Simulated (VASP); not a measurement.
A run of VASP 6.6.1 is set up as follows.

Contents of INCAR:

```
PREC     = Accurate       # precision mode
ENCUT    = 520            # plane-wave cutoff, eV
EDIFF    = 1E-6           # SCF threshold, eV
ISMEAR   = -1             # smearing method
SIGMA    = 0.05           # smearing width, eV
LREAL    = False          # projectors in reciprocal space
LASPH    = True           # aspherical terms in the spheres
NELM     = 100            # most SCF steps
ALGO     = Fast           # electronic algorithm
ISIF     = 2              # what is computed and relaxed
LWAVE    = False          # write WAVECAR
LCHARG   = True           # write CHGCAR
GGA      = PE             # functional
LELF     = True           # ELF
LVHAR    = True         
NBANDS   = 67             # bands
```

Contents of KPOINTS:

```
regular mesh
0
Gamma
  2 2 1
```

POSCAR

```
Mo4Se9
1.0
    6.6400000000      0.0000000000      0.0000000000
   -3.3200000000      5.7504090000      0.0000000000
    0.0000000000      0.0000000000     15.1500000000
Mo Se
4 9
Direct
    0.0159273151      0.0325110677      0.1662476647
    0.0156583045      0.5214188265      0.1663244476
    0.5121784837      0.0247415495      0.1671576013
    0.5049461580      0.5213754398      0.1663440307
    0.3452065117      0.1919468928      0.2777502097
    0.3465685255      0.1908542651      0.0556518417
    0.3448626549      0.6904141122      0.2778188053
    0.3462090141      0.6931632616      0.0556510393
    0.8464414097      0.1921318819      0.2777663214
    0.8438029656      0.1909820599      0.0556119414
    0.8456294126      0.6921479043      0.2720016459
    0.8454782590      0.6919539281      0.0589287100
   -0.1540062146     -0.3051259895      0.4205675411
```

Potentials or basis: VASP PAW PBE potentials, release 64 (Mo_sv, Se).

Command:

```console
$ cat potpaw_PBE.64/Mo_sv/POTCAR potpaw_PBE.64/Se/POTCAR > POTCAR
$ mpirun -np 1 vasp_std > vasp.out
```

(1) Predict the band gap on the k mesh.

(2) What does it give for the largest force?

Results:

(1) 1.34 eV, indirect (least direct gap 1.36 eV).

(2) 0.046 eV/Å.

Caveat: the k mesh is coarse (spacing up to 0.55 Å⁻¹), so the values aren't converged.

Time and hardware: the PBE single point behind this (13 atoms in its input) took 7 min (wall time) on one MPI rank of Intel Xeon Platinum 8488C (Sapphire Rapids). The host was shared with other jobs.
